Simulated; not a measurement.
**What a trial cell of In₂Ru relaxes into**

Method: DFT r2SCAN, scalar-relativistic, plane waves, PAW. Cutoff 500 eV, Γ-centred k mesh, Gaussian smearing, no spin polarisation in the final step.

A relaxed cell is given with its space group left out.

```
In Ru
1.0
     0.00000    3.88021    3.88021
     3.88021    0.00000    3.88021
     3.88021    3.88021    0.00000
In Ru
4 2
Direct
  0.62500 0.62500 0.62500
  0.12500 0.62500 0.62500
  0.62500 0.62500 0.12500
  0.62500 0.12500 0.62500
  0.00000 0.00000 0.00000
  0.25000 0.25000 0.25000
```

Energies over the elements count from the elements' standard structures at the same level, with no empirical corrections.

Problem. What space group does it have?

Solution. Fd-3m (No. 227). Conventional cell: a = 7.760 Å. In has 6 In at 2.74 Å and 6 Ru at 3.22 Å; Ru is coordinated by 12 In at 3.22 Å and 4 Ru at 3.36 Å.

Problem. How far does it lie from the elements in energy?

Solution. 0.91 eV/atom.

Problem. Is it a metal?

Solution. Yes, bands cross the Fermi level on the 8×8×8 mesh.

The final run used a 8×8×8 mesh on its 6-atom cell and 0.10 eV smearing. For metals, differences of a few meV/atom aren't resolved. The cell came from a trial start, so In₂Ru may not exist in this structure.

Cost: 3 runs of about 1.4 core-minutes in all, on Intel Xeon 6975P-C (Granite Rapids) (shared hosts).